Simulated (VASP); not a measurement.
Here is a VASP 6.6.1 calculation.

The input INCAR:

```
SYSTEM = InP
PREC = Accurate
ENCUT = 600
EDIFF = 1E-7
ISMEAR = 0
SIGMA = 0.02
LREAL = .FALSE.
LASPH = .TRUE.
NELM = 60
ALGO = Fast
ISIF = 3
LWAVE = .FALSE.
LCHARG = .FALSE.
GGA = CA
IBRION = 2
NSW = 40
EDIFFG = -0.02
LATTICE_CONSTRAINTS = .FALSE. .FALSE. .TRUE.
```

KPOINTS

```
regular mesh
0
G
  7 5 7
  0 0 0
```

POSCAR

```
InP
1.0
    4.0937264739      0.0000000000      0.0000000000
    0.0000000000      5.7894035000      0.0000000000
    0.0000000000      0.0000000000      4.2740415977
In P
2 2
Direct
    0.0000000000      0.0000000000      0.0000000000
    0.5000000000      0.5000000000      0.5000000000
    0.0000000000      0.2500000000      0.5000000000
    0.5000000000      0.7500000000      0.0000000000
```

Potentials or basis: VASP PAW LDA potentials, release 64 (In_d, P).

The run is started by

```sh
$ cat potpaw_LDA.64/In_d/POTCAR potpaw_LDA.64/P/POTCAR > POTCAR
$ mpirun -np 1 vasp_std > vasp.out
```

**Question.** Estimate the relaxed volume.

**Answer.** 24.57 Å³/atom.

**Question.** Estimate the relaxed cell.

**Answer.** a = 4.094 Å, b = 5.789 Å, c = 4.146 Å, α = 90.00°, β = 90.00°, γ = 90.00°.

**Question.** Estimate the band gap on the k mesh.

**Answer.** 0.61 eV.

**Question.** Estimate the space group after relaxing (to 0.05 Å).

**Answer.** Imm2 (No. 44).

Stress tensor (GPa, compression positive):
```
 1.11  0.00  0.00
 0.00  0.74  0.00
 0.00  0.00 -0.07
```

Caveat: spin-orbit coupling is left out, which moves the levels of the heavy elements. LDA gaps usually lie below the measured ones, often by a third to a half.

Cost: the LDA cell relaxation behind this (4 atoms in its input) took 14 min of wall time on one MPI rank of Intel Xeon Platinum 8259CL (Skylake/Cascade Lake). The host was shared, so the time is rough.
